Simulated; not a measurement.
Relaxed sheet of EuBrCl:

```xyz
3
Lattice="4.4172 0.0000 0.0000 -2.2086 3.8254 0.0000 0.0000 0.0000 32.0000" Properties=species:S:1:pos:R:3 pbc="T T F"
Eu    0.0000    0.0000   16.0864
Cl    0.0000    2.5503   17.4761
Br    2.2086    1.2751   14.4375
```

Theory: DFT PBE+U+D3(BJ), scalar-relativistic, plane waves, PAW. Plane waves to 420 eV, a k mesh through Γ of 6×6×1 on the computed 3-atom cell and Gaussian smearing (0.02 eV); U_eff Eu 6.00 eV on the f shells (Löwdin-orthogonalised atomic orbitals); collinear spin with starting moments 7.6 0.0 0.0 μB. The sheet is isolated along c (Coulomb cut-off).

Atoms relax at each strain; gaps are the least on the k mesh and, where one was run, the band path; stress is positive in compression. Unstrained, the thickness is 3.039 Å; its gap was read on the k mesh alone and doesn't compare with the rows, so it is left out.

Question: How does it respond to biaxial strain?

Answer: 
| strain (%) | ΔE (meV/cell) | σxx (N/m) | σyy (N/m) | gap | thickness (Å) |
| --- | --- | --- | --- | --- | --- |
| -4 | 42.3 | 1.08 | 1.08 | 3.32 eV | 3.230 |
| -2 | 10.2 | 0.49 | 0.49 | 3.53 eV | 3.137 |
| +2 | 10.1 | -0.45 | -0.45 | 3.84 eV | 2.939 |
| +4 | 38.9 | -0.86 | -0.86 | 3.83 eV | 2.840 |
| +7 | 114.4 | -1.38 | -1.38 | 3.82 eV | 2.692 |

The state reached may not be the lowest one. Spin-orbit coupling is left out, which matters for the bands of heavy elements. The sheet is a generated trial structure of the 1T type, which may not exist.

The stresses at ±2 % give slopes of 24 (xx) and 24 N/m (yy), which are C11 + C12 and C22 + C12 of the sheet. The energy agrees: (ΔE₊ + ΔE₋)/(ε²·A) with A = 16.90 Å² is 48 N/m, against their sum of 47 N/m.

Wall time of the runs with 3 atoms in the input, where recorded: PBE+U+D3(BJ) cell relaxation, 20 s; PBE+U+D3(BJ) relaxation (5 runs), 26 to 32 s each. They ran on 4 threads of Arm Neoverse V2. Launch command: `dft run input.yaml --threads 4 --pin off --max-ram 10240MiB --backend cpu --events-out ev --progress --plain --runs-dir out`. Each time covers all that its run computed. The hosts were shared with other jobs. The program was a development build.
